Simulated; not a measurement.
input.yaml

```yaml
crystal:
  lattice:
    - [2.42129198, 0.0, 0.0]
    - [-1.21064599, 2.0969003647, 0.0]
    - [0.0, 0.0, 4.3231927401]
  atoms:
    - { symbol: Cr, position: [0.3333333333, 0.6666666667, 0.25] }
    - { symbol: Cr, position: [0.6666666667, 0.3333333333, 0.75] }
hamiltonian:
  xc: pbe
  pseudopotentials:
    kind: paw
    paw:
      Cr: "pseudopotentials/Cr.paw"
basis:
  ecutwfc: 420
  fft_grid_basis: typed
kpoints:
  mp_grid: { grid: [24, 24, 12], shift: [0, 0, 0] }
magnetization:
  spin_polarized: false
scf:
  occupations: { method: fermi_dirac, width: 0.1 }
output:
  stress: true
```

and its output:

```
Engine: dft, x86_64-unknown-linux-gnu
Pseudopotentials: kind: paw
Pseudopotential: Cr, paw, valence charge 14, recommended cutoff 420 eV (normal) 
Functional definition: PBE
  parameter kappa = 0.804
  parameter beta = 0.06672455060314922
  exchange = pbe_x(kappa = kappa, mu = beta*pi^2/3)
  correlation = pbe_c(beta = beta)
Crystal: 2 atoms, lattice volume = 21.950 Å³
Basis set: ecut = 420 eV, 405 PW (Γ)
Bands: 18, of which v1, the nominal top of the filled ones, is band 14 counted from 1 (13 counted from 0)
Symmetry: 24 space group operations
Space group: P63/mmc (ITA 194), of the structure as read, at distance tolerance 2.8e-5 Å
k-points: 427 of 6912
Non-local potential: Cr, projectors of the file, l = 0: 3, l = 1: 2, l = 2: 3, l = 3: 1
PAW form: soft (Blöchl's): semilocal exchange-correlation on the pseudo side does not see the compensation charge
PAW one-centre angular grid: Cr, 590 points (default); XC on 64 Gauss nodes
Initial density: superposition of atomic densities (neutral atoms: chi_scale 0, normalization atom), corrected by the library's trained network
Initial wavefunctions: pseudopotential atomic-orbital guess
Functional: x = pbe(κ = 0.804, μ = 0.2195149727645171), c = pbe(β = 0.06672455060314922)
SCF iter   1: F=—  HF=-6754.584043 eV  |F-HF|=—  |Δ(HF+E_count)|=         —  Δρ=8.39e-3  dr2=1.15e-2  ethr=1.77e-3  ⟨swp⟩=4.2  Hψ=61086  notcnv=0
automatic band count: the SCF goes on with 22 bands, as 18 were too few: the levels above may hold too much charge
SCF iter   2: F=—  HF=-6754.582735 eV  |F-HF|=—  |Δ(HF+E_count)|=   1.31e-3  Δρ=4.52e-3  dr2=3.51e-3  ethr=4.10e-5  ⟨swp⟩=1.0  Hψ=12810  notcnv=0
SCF iter   3: F=—  HF=-6754.582160 eV  |F-HF|=—  |Δ(HF+E_count)|=   5.75e-4  Δρ=5.14e-4  dr2=3.98e-5  ethr=1.25e-5  ⟨swp⟩=2.2  Hψ=11450  notcnv=0
SCF iter   4: F=—  HF=-6754.582150 eV  |F-HF|=—  |Δ(HF+E_count)|=   1.06e-5  Δρ=8.99e-5  dr2=9.13e-7  ethr=1.42e-7  ⟨swp⟩=2.8  Hψ=15314  notcnv=0
SCF iter   5: F=—  HF=-6754.582150 eV  |F-HF|=—  |Δ(HF+E_count)|=   5.41e-7  Δρ=3.74e-5  dr2=1.69e-7  ethr=3.26e-9  ⟨swp⟩=2.3  Hψ=13254  notcnv=0
SCF iter   6: F=-6754.582150 eV  HF=-6754.582150 eV  |F-HF|=1.60e-9  |Δ(HF+E_count)|=   1.42e-8  Δρ=4.84e-6  dr2=2.73e-9  ethr=3.57e-10  ⟨swp⟩=3.8  Hψ=25038  notcnv=0
SCF 1 converged in 6 iterations: F = -6754.582150 eV  dr2 = 2.73e-9
SCF converged after 6 iterations
Free energy (F): -6754.582150 eV
Harris-Foulkes:  -6754.582150 eV  (|F-HF|=1.60e-9)
Internal energy: -6754.486181 eV  (E = F + TS)
E sigma→0 (E₀):  -6754.534166 eV
Entropy (-TS):   -0.095969 eV (-47.985 meV/atom)
Fermi energy:    20.453083 eV
--- Per-component energies (eV) ---
  E_band       = -252.832954
  E_kinetic    = 692.046652
  E_local      = -2275.686532  (includes V_loc(G=0)·N_el)
  E_nonlocal   = 159.884923
  E_hartree    = 1006.212680
  E_xc         = -281.541534
  E_vxc        = -359.360816  (∫ρ·V_xc dr)
  E_paw        = -2391.791064  (= ΣΔE_a)
  E_vpaw       = -482.140664  (= ΣTr[D̂ρ^β])
  E_aug_tail   = 0.000703  (compensation charges beyond the density's cutoff)
  E_ewald      = -3663.612010
  E_smearing   = -0.095969  (= −TS)
  E_closure    = -0.000000  (closes the sum)
  Σ components = -6754.582150   (vs F -6754.582150, Δ=0.00e0)
--- Stress (GPa, compression-positive) ---
       24.052924      -0.000000       0.000000
       -0.000000      24.052924       0.000000
        0.000000       0.000000      21.694906
  P = ⅓ Tr σ = 23.2669 GPa (232.669 kbar)
```

Cost: the PBE equation of state behind this (2 atoms in its input) took 25 s (wall time) on one thread (processor not recorded). The program was a development build.
